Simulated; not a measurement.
Structure relaxation of CaH3Pd

All numbers below come from an electronic-structure code, DFT PBE, scalar-relativistic, plane waves, PAW. Cutoff 420 eV, Γ-centred k mesh, Gaussian smearing, no spin polarisation in the final step.

CaH3Pd was placed on the calcite structure type (R-3c, No. 167), with Pd in place of C, H in place of O, at a guessed volume.

```
CELL_PARAMETERS angstrom
2.35780 1.36128 5.45160
-2.35780 1.36128 5.45160
0.00000 -2.72255 5.45160
ATOMIC_POSITIONS crystal
Ca 0.00000 0.00000 0.00000
Ca 0.50000 0.50000 0.50000
H 0.51200 0.98800 0.25000
H 0.25000 0.51200 0.98800
H 0.98800 0.25000 0.51200
H 0.48800 0.01200 0.75000
H 0.75000 0.48800 0.01200
H 0.01200 0.75000 0.48800
Pd 0.25000 0.25000 0.25000
Pd 0.75000 0.75000 0.75000
```

Steps on the 6×6×6 mesh (10 atoms). 12 of 14 steps are shown, and the free energy counts from the last. Trial steps that were taken back and renewals of the plane-wave basis can be among the rows.

```tsv
step	ΔF (meV/atom)	V (Å³/atom)	P (GPa)	largest force component (eV/Å)
1	1304.5	10.50	60.33	13.071
2	311.4	11.79	21.28	4.383
3	101.6	13.24	6.48	1.977
5	25.6	13.51	-0.63	0.087
6	24.0	13.44	-0.01	0.007
7	19.4	13.42	0.59	0.139
8	16.1	13.39	0.41	0.202
9	15.4	13.46	-1.00	0.076
10	14.5	13.30	-0.08	0.003
12	2.1	13.34	0.45	0.006
13	0.2	13.35	0.03	0.015
14	0.0	13.35	0.05	0.015
```

A final relaxation ran on a 12×12×12 mesh. The relaxed crystal, R-3c (No. 167):

```cif
data_structure
_symmetry_space_group_name_H-M 'R-3c:H'
_symmetry_Int_Tables_number 167
_cell_length_a 4.7236
_cell_length_b 4.7236
_cell_length_c 20.6834
_cell_angle_alpha 90.000
_cell_angle_beta 90.000
_cell_angle_gamma 120.000
_cell_volume 399.66
loop_
_atom_site_label
_atom_site_type_symbol
_atom_site_symmetry_multiplicity
_atom_site_Wyckoff_symbol
_atom_site_fract_x
_atom_site_fract_y
_atom_site_fract_z
_atom_site_occupancy
Ca1 Ca 6 b 0.00000 0.00000 0.50000 1
H1 H 18 e 0.69080 0.66667 0.41667 1
Pd1 Pd 6 a 0.33333 0.66667 0.41667 1
```

- Volume per atom: 13.32 Å³
- Density: 3.73 g/cm³
- Energy over the elements: -0.15 eV/atom
- Gap on the 12×12×12 mesh: 0 eV (a metal)

The zero of energy is the elements' standard structures at the same level (H₂ as a molecule); no fitted shifts are applied.

The final run used a 12×12×12 mesh on its 10-atom cell and 0.10 eV smearing. The k mesh leaves about 4 meV/atom of noise in metals.

Symmetry constrained the relaxation, so the result can be a saddle point.

Cost: 3 runs of about 7.1 core-minutes in all, on Arm Neoverse V2 (shared hosts).